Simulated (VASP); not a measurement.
## InH: single point with PBE

The system is InH.

```
CELL_PARAMETERS angstrom
0.00000 2.15000 2.15000
2.15000 0.00000 2.15000
2.15000 2.15000 0.00000
ATOMIC_POSITIONS crystal
In 0.00000 0.00000 0.00000
H 0.50000 0.50000 0.50000
```

The cell comes from a database or a generator and needn't be the stable form of this composition.

| Item | Value |
| --- | --- |
| Program | VASP 6.6.1 |
| Task | single point |
| Functional | PBE |
| Potentials or basis | VASP PAW PBE potentials, release 64 (In_d, H) |
| Cutoff | 520 eV |
| k mesh | 8 × 8 × 8 |
| Occupations | gaussian, width 0.05 eV |
| Spin | no spin polarisation |

| Item | Value |
| --- | --- |
| Pressure | 52.4 GPa |
| Band gap on the k mesh | none (metal or under the smearing width) |

Levels at points of the mesh, in eV from the Fermi level:
| k point | band 5 | band 6 | band 7 | band 8 | band 9 | band 10 |
| --- | --- | --- | --- | --- | --- | --- |
| (0.00, 0.00, 0.00) | -15.17 | -14.27 | 5.78 | 10.85 | 10.85 | 10.85 |
| (0.50, 0.00, 0.00) | -14.85 | -8.92 | -5.47 | 4.89 | 9.55 | 9.55 |
| (0.50, 0.50, 0.00) | -14.76 | -5.27 | -4.42 | 2.79 | 3.13 | 3.13 |

Run time: 9 s on 1 thread of Intel(R) Xeon(R) Platinum 8488C (Sapphire Rapids), on a shared host, peak memory 0.14 GiB.

Caveat: the pressure on the cell as given is tens of GPa.
